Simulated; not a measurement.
Structure: Al4As3N as one 8-atom ordering (R3m) on the zincblende lattice, at its r2SCAN minimum. Space group R3m (No. 160), trigonal; conventional cell a = 3.803 Å, c = 37.398 Å, 19.51 Å³ an atom. Around N lie 4 Al at 1.88–2.25 Å; around As lie 4 Al at 2.38–2.42 Å; around As lie 4 Al at 2.38–2.44 Å; around As lie 4 Al at 2.40–2.44 Å; around Al lie 3 N at 2.25 Å and 1 As at 2.42 Å; around Al lie 4 As at 2.38–2.44 Å; around Al lie 1 N at 1.88 Å and 3 As at 2.40 Å.

```
CELL_PARAMETERS angstrom
1.90137 1.09776 12.46611
-1.90137 1.09776 12.46611
0.00000 -2.19551 12.46611
ATOMIC_POSITIONS crystal
N 0.99875 0.99875 0.99875
As 0.74312 0.74312 0.74312
As 0.49962 0.49962 0.49962
As 0.25621 0.25621 0.25621
Al 0.67830 0.67830 0.67830
Al 0.43443 0.43443 0.43443
Al 0.19109 0.19109 0.19109
Al 0.94848 0.94848 0.94848
```

3 runs of the program on this cell differ in the functional (and in the settings that go with it). Levels are in eV from each run's valence top; v1 is the last filled band, c1 the first empty one.

Run A, mean stress +0.2 GPa (compression positive):
```
point     v4     v3     v2     v1    c1    c2
    Γ  -0.36  -0.36   0.00   0.00  0.37  3.90
    T  -0.29  -0.29  -0.05  -0.05  1.09  3.84
   H₂  -3.17  -2.70  -2.39  -2.28  3.11  3.16
```

Run B, mean stress 0.0 GPa (compression positive):
```
point     v4     v3     v2     v1    c1    c2
    Γ  -0.34  -0.34   0.00   0.00  0.09  3.60
    T  -0.27  -0.27  -0.04  -0.04  0.78  3.52
   H₂  -2.87  -2.60  -2.30  -2.20  2.77  2.81
```

Run C, mean stress +2.3 GPa (compression positive):
```
point     v4     v3     v2     v1    c1    c2
    Γ  -0.33  -0.33  -0.27   0.00  0.00  3.02
    T  -0.26  -0.26  -0.04  -0.04  0.49  2.95
   H₂  -2.75  -2.53  -2.22  -2.12  2.37  2.41
```

Question: Match the runs to PBE, r2SCAN, HSE06.

Answer: A is HSE06, B is r2SCAN, C is PBE. In order of the gap: PBE none (overlap 0.01), r2SCAN 0.09, HSE06 0.37 eV.

Simulation only: spin-unpolarised, and no claim that this is the phase found in nature.

Spin-orbit coupling is left out.

The program warns that its thresholds are loose for a hybrid's stress.

Gaps or overlaps of about a tenth of an eV are at the limit of these meshes: between the points read a gap can be smaller or closed.

Wall time of the runs with 8 atoms in the input: PBE band structure, 21 s; r2SCAN single point, 27 s; PBE relaxation, 1.7 min; r2SCAN relaxation, 2.4 min; HSE06 single point, 3.1 min. They ran on 4 threads of Arm Neoverse V2. Launch command: `dft run input.yaml --threads 4 --pin off --max-ram 6451MiB --backend cpu --events-out ev --progress --plain --runs-dir out`. Each time covers all that its run computed. The hosts were shared with other jobs. The program was a development build.
